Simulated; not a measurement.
Na2F: clamped-ion elastic tensor

These are results of DFT PBEsol, scalar-relativistic, plane waves, PAW, not measurements. Plane waves to 420 eV; Γ-centred k mesh 15×15×8; Fermi-Dirac smearing of 0.15 eV. No spin polarisation.

Relaxed structure:
```
CELL_PARAMETERS angstrom
3.39074 0.00000 0.00000
-1.69537 2.93647 0.00000
0.00000 0.00000 5.89989
ATOMIC_POSITIONS crystal
Na 0.66667 0.33333 0.22711
Na 0.33333 0.66667 0.77289
F 0.00000 0.00000 0.00000
```

The cell was built by swapping an element in a database structure (itself possibly hypothetical) and relaxing; it need not be the stable form of this composition. In a metal, frequencies and elastic constants depend on the k mesh and the smearing, soft modes and shear constants most. The cell has an odd number of electrons and was run without spin polarisation, which forces a half-filled band: energy, forces and stress belong to that artificial state. A semilocal functional can close a gap that the real compound has.

Give the clamped-ion elastic constants (GPa, Voigt order xx yy zz yz xz xy, on the axes of the cell above).

Results:

C11 = 44.3, C12 = 14.6, C13 = 9.6, C14 = 1.4, C22 = 44.3, C23 = 9.6, C24 = -1.4, C33 = 53.2, C44 = 9.9, C55 = 9.9, C56 = 1.4, C66 = 14.9 GPa; the others vanish.

The PBEsol elastic-constant run behind this (3 atoms in its input) took 93 s (wall time) on one thread (processor not recorded). The program was a development build.
